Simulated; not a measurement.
The elements of this relaxed trial crystal are hidden behind letters.

```
lattice vectors (Å)
   4.3423    0.0000    0.0000
  -2.1712    3.7605    0.0000
   0.0000    0.0000    6.1662
fractional positions
X 0.3333 0.6667 0.8137
X 0.3333 0.6667 0.1863
X 0.6667 0.3333 0.1863
X 0.6667 0.3333 0.8137
X 0.0000 0.0000 0.0000
Z 0.0000 0.0000 0.5000
Q 0.3333 0.6667 0.5000
Q 0.6667 0.3333 0.5000
```

All numbers below come from DFT PBE, scalar-relativistic, plane waves, PAW. Settings of the last relaxation (8-atom cell): 420 eV, 12×12×6 k points, Gaussian smearing of 0.10 eV, no spin polarisation.

| Item | Value |
| --- | --- |
| Space group | P6/mmm (No. 191) |
| Conventional cell | a = 4.342 Å, c = 6.166 Å |
| Volume per atom | 12.59 Å³ |
| Density | 7.73 g/cm³ |
| Formation energy | −0.08 eV/atom |
| Gap on the 12×12×6 mesh of the 8-atom cell | 0 eV (a metal) |

Energies are uncorrected and count from the elements' standard states at the same level.

Question: X is a d-block element of period 4, Z is a p-block element of period 5 and Q is a p-block element of period 2. Which elements are they?

Answer: X = Cu, Z = Sn, Q = O, so the formula is Cu5SnO2. Density times volume gives a mean mass of 7.73 × 12.59/1.6605 = 58.6 u per atom, and this set has 58.6 u. Cu on a site of symmetry 3m has 1 O at 1.93 Å, 1 Cu at 2.30 Å, 3 Cu at 2.51 Å and 3 Cu at 2.76 Å; Sn is surrounded by 6 O at 2.51 Å and 14 Cu at 3.08–3.17 Å; around O lie 2 Cu at 1.93 Å, 3 O at 2.51 Å and 3 Sn at 2.51 Å; 1 more site not described. Other sets within the hints have nearly the same mass, so mass alone doesn't settle it; this one was computed.

An odd number of electrons in the primitive cell allows no gap without spin; a larger cell or a magnetic state could open one. No Hubbard U is applied to the 3d shell of Cu. Symmetry constrained the relaxation, so the result can be a saddle point. Another cell of the same search, in P-3m1, lies 106 meV/atom lower, so this cell isn't the stable form at this level.

Cost: 3 of the runs behind this (PBE cell relaxation; inputs of 8 atoms) took 2.6 to 3.2 min of wall time each, on one thread of Intel Xeon Platinum 8488C (Sapphire Rapids). Launch command: `dft run input.yaml --threads 1 --pin off --max-ram 2560MiB --backend cpu --events-out ev --progress --plain --runs-dir out`. The hosts were shared, so the times are rough. The program was a development build.
